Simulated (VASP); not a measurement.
# CdTe (F-43m) in VASP: further runs, part 2 of 2

VASP 6.6.1. The steps go on from the part before.

## 3. Relaxation of the atoms, r2SCAN

This run uses another cell than the first one, of 34.54 Å³/atom.

Input file POSCAR:

```
CdTe
1.0
    0.0000000000      3.2565982400      3.2565982400
    3.2565982400      0.0000000000      3.2565982400
    3.2565982400      3.2565982400      0.0000000000
Cd Te
1 1
Direct
    0.0000000000      0.0000000000      0.0000000000
    0.2500000000      0.2500000000      0.2500000000
```

Input file INCAR.step1:

```
PREC     = Accurate       # precision mode
ENCUT    = 520            # plane-wave cutoff, eV
ISMEAR   = -1             # smearing method
SIGMA    = 0.02           # smearing width, eV
LREAL    = False          # projectors in reciprocal space
LASPH    = True           # aspherical terms in the spheres
NELM     = 60             # most SCF steps
GGA      = PE             # functional
ALGO     = Normal         # electronic algorithm
EDIFF    = 1E-4           # SCF threshold, eV
LWAVE    = True           # write WAVECAR
LCHARG   = False          # write CHGCAR
```

Input file INCAR.step2:

```
PREC     = Accurate       # precision mode
ENCUT    = 520            # plane-wave cutoff, eV
EDIFF    = 1E-7           # SCF threshold, eV
ISMEAR   = -1             # smearing method
SIGMA    = 0.02           # smearing width, eV
LREAL    = False          # projectors in reciprocal space
LASPH    = True           # aspherical terms in the spheres
NELM     = 60             # most SCF steps
ALGO     = Normal         # electronic algorithm
ISIF     = 2              # what is computed and relaxed
LWAVE    = False          # write WAVECAR
LCHARG   = False          # write CHGCAR
METAGGA  = R2SCAN         # meta-GGA
LMIXTAU  = True         
IBRION   = 2              # ionic algorithm
NSW      = 50             # ionic steps
EDIFFG   = -0.01          # ionic threshold
ISTART   = 1
```

Input file KPOINTS:

```
regular mesh
0
Gamma
  8 8 8
```

Potentials or basis: VASP PAW PBE potentials, release 64 (Cd, Te).

On the command line:

```bash
cat potpaw_PBE.64/Cd/POTCAR potpaw_PBE.64/Te/POTCAR > POTCAR
cp INCAR.step1 INCAR
mpirun -np 1 vasp_std > vasp.out
cp INCAR.step2 INCAR
mpirun -np 1 vasp_std > vasp.out
```

OUTCAR:

```text
PREC = Accurate
   ENCUT = 520
   EDIFF = 1E-7
   ISMEAR = -1
   LREAL = False
   LASPH = True
   NELM = 60
   ISIF = 2
   METAGGA = R2SCAN
   IBRION = 2
   NSW = 50
   EDIFFG = -0.01
   ISTART = 1

 ion  position               nearest neighbor table
   1  0.000  0.000  0.000-   2 2.82   2 2.82   2 2.82   2 2.82
   2  0.250  0.250  0.250-   1 2.82   1 2.82   1 2.82   1 2.82

  LATTYP: Found a face centered cubic cell.
 ALAT       =     6.5131964800

  Lattice vectors:

[... 562 lines left out ...]
      7      -2.2445      2.00000
      8      -0.0798      2.00000
      9       0.7085      2.00000
     10       5.5766      0.00000
     11       6.9043      0.00000
     12       8.3665      0.00000
     13       9.5842      0.00000

 [... further k-points ...]
[... 5 lines left out ...]
  --------------------------------------------------------------------------------------
  -------------------------------------------------------------------------------------
  Total        0.4186783      0.4186783      0.4186783     -0.0000000      0.0000000      0.0000000
  in kB        9.7111024      9.7111024      9.7111024     -0.0000000      0.0000000      0.0000000
  external PRESSURE =       9.7111024 kB  Pullay stress =       0.0000000 kB

 VOLUME and BASIS-vectors are now :
 -----------------------------------------------------------------------------
  energy-cutoff  :      520.00
  volume of cell :       69.08
      direct lattice vectors                 reciprocal lattice vectors
     0.000000000  3.256598240  3.256598240    -0.153534444  0.153534444  0.153534444
     3.256598240  0.000000000  3.256598240     0.153534444 -0.153534444  0.153534444
     3.256598240  3.256598240  0.000000000     0.153534444  0.153534444 -0.153534444

 POSITION                                       TOTAL-FORCE (eV/Angst)
 -----------------------------------------------------------------------------------
      0.00000      0.00000      0.00000         0.000000      0.000000     -0.000000
      1.62830      1.62830      1.62830        -0.000000     -0.000000      0.000000
 -----------------------------------------------------------------------------------
    total drift:                               -0.000001     -0.000001     -0.000001

  FREE ENERGIE OF THE ION-ELECTRON SYSTEM (eV)
  ---------------------------------------------------
  free  energy   TOTEN  =       -46.6404715960 eV

  energy  without entropy=      -46.6404715960  energy(sigma->0) =      -46.64047160

 reached required accuracy - stopping structural energy minimisation
```

OUTCAR.step1:

```text
PREC = Accurate
   ENCUT = 520
   ISMEAR = -1
   LREAL = False
   LASPH = True
[... 605 lines left out ...]
      0.00000      0.00000      0.00000        -0.000000     -0.000000     -0.000000
      1.62830      1.62830      1.62830         0.000000      0.000000      0.000000
 -----------------------------------------------------------------------------------
    total drift:                               -0.000000     -0.000000     -0.000000

  FREE ENERGIE OF THE ION-ELECTRON SYSTEM (eV)
  ---------------------------------------------------
  free  energy   TOTEN  =        -4.7903508453 eV

  energy  without entropy=       -4.7903508452  energy(sigma->0) =       -4.79035085
```

OSZICAR.step1:

```text
N       E                     dE             d eps       ncg     rms          rms(c)
DAV:   1     0.103536258499E+03    0.10354E+03   -0.84794E+03   754   0.120E+03
DAV:   2    -0.854656658352E+00   -0.10439E+03   -0.10003E+03   839   0.277E+02
DAV:   3    -0.498032473184E+01   -0.41257E+01   -0.41156E+01   909   0.575E+01
DAV:   4    -0.502019955211E+01   -0.39875E-01   -0.39870E-01  1058   0.504E+00
DAV:   5    -0.502035287681E+01   -0.15332E-03   -0.15332E-03   914   0.275E-01    0.545E+00
DAV:   6    -0.480420174489E+01    0.21615E+00   -0.46022E-01   854   0.891E+00    0.448E+00
DAV:   7    -0.478919605255E+01    0.15006E-01   -0.11998E-01   859   0.255E+00    0.173E+00
DAV:   8    -0.478995108879E+01   -0.75504E-03   -0.10501E-02   774   0.142E+00    0.507E-01
DAV:   9    -0.479028626060E+01   -0.33517E-03   -0.97089E-04   879   0.369E-01    0.115E-01
DAV:  10    -0.479035084532E+01   -0.64585E-04   -0.11939E-04   608   0.119E-01
   1 F= -.47903508E+01 E0= -.47903508E+01  d E =-.745770E-10
```

Wall time 84 s (1 thread of Intel Xeon Platinum 8488C (Sapphire Rapids), shared host); peak memory 0.23 GiB.

Results:

```yaml
Free_energy: -46.6405 eV
Pressure_after_relaxing: 1.0 GPa
Band_gap_on_the_k_mesh: 1.22 eV
```

Final structure:
```cif
data_structure
_symmetry_space_group_name_H-M 'P 1'
_symmetry_Int_Tables_number 1
_cell_length_a 4.6055
_cell_length_b 4.6055
_cell_length_c 4.6055
_cell_angle_alpha 60.000
_cell_angle_beta 60.000
_cell_angle_gamma 60.000
_cell_volume 69.08
loop_
_atom_site_label
_atom_site_type_symbol
_atom_site_fract_x
_atom_site_fract_y
_atom_site_fract_z
_atom_site_occupancy
Cd1 Cd 0.00000 0.00000 0.00000 1
Te1 Te 0.25000 0.25000 0.25000 1
```

Caveat: the relaxation stopped at its first step, so nothing moved; the PAW data sets were made with another functional, which shifts forces and pressure a little; spin-orbit coupling is left out, which moves the levels of the heavy elements.

## 4. Comparison with measurements

Step 3. Against the measured gap of CdTe, 1.607 eV (0 K; a printed reference work, data compilation), the calculated 1.22 eV is off by -0.38 eV. Spin-orbit coupling on Cd, Te is left out. The value is that of r2SCAN, without temperature or zero-point motion.
